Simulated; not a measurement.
The elements of this relaxed trial crystal are hidden behind letters.

```
lattice vectors (Å)
   3.7219   -2.0837    0.0000
   3.7219    2.0837    0.0000
  -0.9754    0.0000    7.0636
fractional positions
X 0.2791 0.1783 0.6553
X 0.4437 0.3539 0.1499
X 0.8217 0.7209 0.3447
X 0.6461 0.5563 0.8501
Z 0.0946 0.0423 0.2353
Z 0.9577 0.9054 0.7647
Q 0.3283 0.2453 0.3919
Q 0.1790 0.5040 0.8975
Q 0.7547 0.6717 0.6081
Q 0.4960 0.8210 0.1025
```

Computed with DFT PBE, scalar-relativistic, plane waves, PAW. Plane waves to 420 eV, a 10×10×6 mesh through Γ for the 10-atom cell and 0.10 eV Gaussian smearing; no spin polarisation.

```
Space group                                 : C2 (No. 5)
Conventional cell                           : a = 7.444 Å, b = 4.167 Å, c = 7.131 Å, β = 97.9°
Volume per atom                             : 10.96 Å³
Density                                     : 4.79 g/cm³
Energy over the elements                    : −0.46 eV/atom
Gap on the 10×10×6 mesh of the 10-atom cell : 0 eV (a metal)
```

Energies are uncorrected and count from the elements' standard states at the same level.

Problem. X is a d-block element of period 4, Z is a p-block element of period 3 and Q is a p-block element of period 2. Which elements are they?

Solution. X = V, Z = Si, Q = N, so the formula is V2SiN2. Density times volume gives a mean mass of 4.79 × 10.96/1.6605 = 31.6 u per atom, and this set has 31.6 u. Around V on its first site lie 4 N at 1.98–2.15 Å, 2 Si at 2.45–2.55 Å, 1 Si at 2.71 Å, 2 V at 2.73–2.76 Å and 1 V at 2.93 Å; around Si lie 2 N at 1.79–1.84 Å and 6 V at 2.40–2.71 Å; N on its first site has 1 Si at 1.84 Å and 4 V at 1.98–2.15 Å; 2 more sites not described. Other sets within the hints have nearly the same mass, so mass alone doesn't settle it; this one was computed.

Trial moments died out on the coarse mesh, so the last step has no spin; another magnetic start might hold. This cell was reached by moving the atoms of another relaxed cell at random and relaxing again, last within the group found; it had no such test of its own.

Cost: 6 of the runs behind this (inputs of 10 atoms; 1 unconverged or failed) lasted 15 s to 7 min of wall time each (median 82 s), on one thread of Intel Xeon Platinum 8375C (Ice Lake). Among them: PBE single point (2 runs), 15 to 88 s each; PBE cell relaxation (3 runs), 55 s to 7 min each. Launch command: `dft run input.yaml --threads 1 --pin off --max-ram 2560MiB --backend cpu --events-out ev --progress --plain --runs-dir out`. The times give a sense of scale, and aren't a controlled comparison. The hosts were shared, and the program was a development build.
